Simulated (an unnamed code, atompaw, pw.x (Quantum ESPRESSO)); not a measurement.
# Equation-of-state test of one PAW (atompaw) potential (ruthenium (Ru))

ruthenium (Ru), PAW, made with atompaw 4.2.0.5 (LDA (PW92), scalar-relativistic). Core [Ar] 3d10, reference 4s2 4p6 4d7 5s1 5p0. Waves: 4s (bound): rc 1.40 bohr; 5s (bound): rc 1.55 bohr; 4p (bound): rc 1.20 bohr; 5p (bound, empty): rc 2.45 bohr; 4d (bound): rc 2.45 bohr; 4d channel at 5.45 Ry: rc 2.45 bohr. Local part: bessel scheme, radius 1.85 bohr. Core correction: smooth core density matched at 2.40 bohr. Augmentation charge: sinc compensation charge, radius 1.85 bohr; PAW radius 2.45 bohr; waves and projectors: custom rrkj gramschmidtortho.

Atomic tests: cutoffs needed: 55 Ry and 100 Ry (the cutoffs (Ry, on a coarse ladder) from which the occupation-weighted sum of valence levels, in a spherical-Bessel basis at the reference potential, stays within 10 and 1 mRy of its value at 400 Ry); ghost test: no extra level below or beside the all-electron valence levels (s, p, d, f tested) (spherical-Bessel basis up to 400 Ry, 20 bohr box); lowest eigenvalue of the overlap operator: 0.14 (s channel).

Crystal test: fcc Ru in pw.x 7.5, no spin, 15³ k-points, Fermi–Dirac smearing 0.01 Ry, cutoffs 120/900 Ry. The reference is all-electron LAPW (unnamed code) with the same functional, mesh and smearing; V0 and B0 come from Birch–Murnaghan fits to the pressures at five volumes. Errors are pseudo minus all-electron; Δ is the rms difference of the E(V) curves that follow from these fits, minima aligned, over ±6 % about the mean V0. Mesh and smearing are coarse, so the numbers serve the comparison and aren't converged zero-temperature values; the lattice is a test structure that the element need not adopt.

All-electron: a0 = 3.748 Å (V0 = 13.16 Å³/atom), B0 = 357.6 GPa.

Task: How far does the potential miss the all-electron equation of state?

Result: mean pressure error (GPa): +3.40; a0 (Å): 3.759; a0 error (%): +0.30; B0 error (%): -0.2; Δ (meV/atom): 9.4.

```tsv
V (Å³/atom)	P all-electron (GPa)	P pseudo (GPa)
12.471	21.99	26.20
12.799	10.74	14.51
13.127	0.99	4.32
13.455	-7.45	-4.46
13.783	-14.75	-12.08
```

Task: At the middle volume, how do free energy and pressure move when the wave cutoff is lowered (ecutrho held at 900 Ry)?

Result:

```
cutoff (Ry)  shift of F (meV/atom)  shift of P (GPa)
         54                  +67.7             -4.58
         72                  +19.4             +0.09
         96                   +8.7             -0.40
```

The run at the middle volume (120 k-points, 12 iterations) took about 29 s on one core of a shared host (AMD EPYC 9R45 96-Core Processor, 96 threads, 376 GiB, load 39).
